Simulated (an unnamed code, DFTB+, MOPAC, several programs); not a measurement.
**CuLaS₂ (ordering on rocksalt) from semi-empirical methods to plane-wave DFT**

CuLaS₂ as one 4-atom ordering (R-3m) on the rocksalt lattice, relaxed with r2SCAN in the unnamed code, was computed with several methods. It is trigonal, R-3m (No. 166); conventional cell a = 4.132 Å, c = 17.109 Å, 21.08 Å³ an atom. Around Cu lie 6 S at 2.70 Å; around La lie 6 S at 2.87 Å; around S lie 3 Cu at 2.70 Å and 3 La at 2.87 Å. Spin-unpolarised throughout. Whether this structure exists isn't addressed.

```
Cu La S
1.0
     2.06599    1.19280    5.70306
    -2.06599    1.19280    5.70306
     0.00000   -2.38560    5.70306
Cu La S
1 1 2
Direct
  0.00000 0.00000 0.00000
  0.50000 0.50000 0.50000
  0.25966 0.25966 0.25966
  0.74034 0.74034 0.74034
```

Gaps and times are for a single point on this cell; volume and bulk modulus come from each method's own relaxation or energy curve at fixed shape, which is too stiff where a cell has free coordinates or axes. Times are rough, from shared hosts (Intel Xeon Platinum 8375C CPU @ 2.90GHz), and each method has its own mesh and cell size. A double dagger marks a value from a curve with shape and coordinates held. PM7 (MOPAC) treats a cluster of cells at its zone centre, which samples few k points: where these miss a band edge, the gap comes out too large for that reason alone. Gaps from k meshes are read at a limited set of points (mesh, symmetry points, PBE's band edges), so each method's own least gap may be somewhat smaller. xTB and the PM methods were fitted mostly to molecules, and can miss a solid's gap by electronvolts. d marks a direct gap, i an indirect one (no mark: not told apart), a dash a value that wasn't computed or didn't pass its checks.

```tsv
method	kind	gap (eV)	own volume (Å³/atom)	bulk modulus (GPa)	atoms computed	processor time
light PBE (260 eV and a coarse mesh)	light plane-wave	1.50 i	–	–	4	1.7 s
PBE	semilocal	1.46 i	21.12	75‡	4	7.7 s
GFN1-xTB (DFTB+)	tight binding	overlap 0.16	–	–	4	–
r2SCAN	semilocal	1.66 i	21.08	80‡	4	18 s
PM7 (MOPAC)	semi-empirical	5.88	–	–	108	–
```

Against r2SCAN (1.66 eV) and with closed or daggered gaps left aside, the nearest gap at the points sampled is that of light PBE (260 eV and a coarse mesh) (-0.16 eV) and the farthest that of PM7 (MOPAC) (+4.22 eV). r2SCAN is only a yardstick of convenience: semilocal gaps usually lie below measured ones, which GLLB-SC and hybrids aim to mend.

Runs without a result: GFN1-xTB (tblite) (single point), GFN2-xTB (tblite) (single point), GLLB-SC (GPAW) (single point), PBE/single zeta (GPAW) (single point).

Spin-orbit coupling is left out.
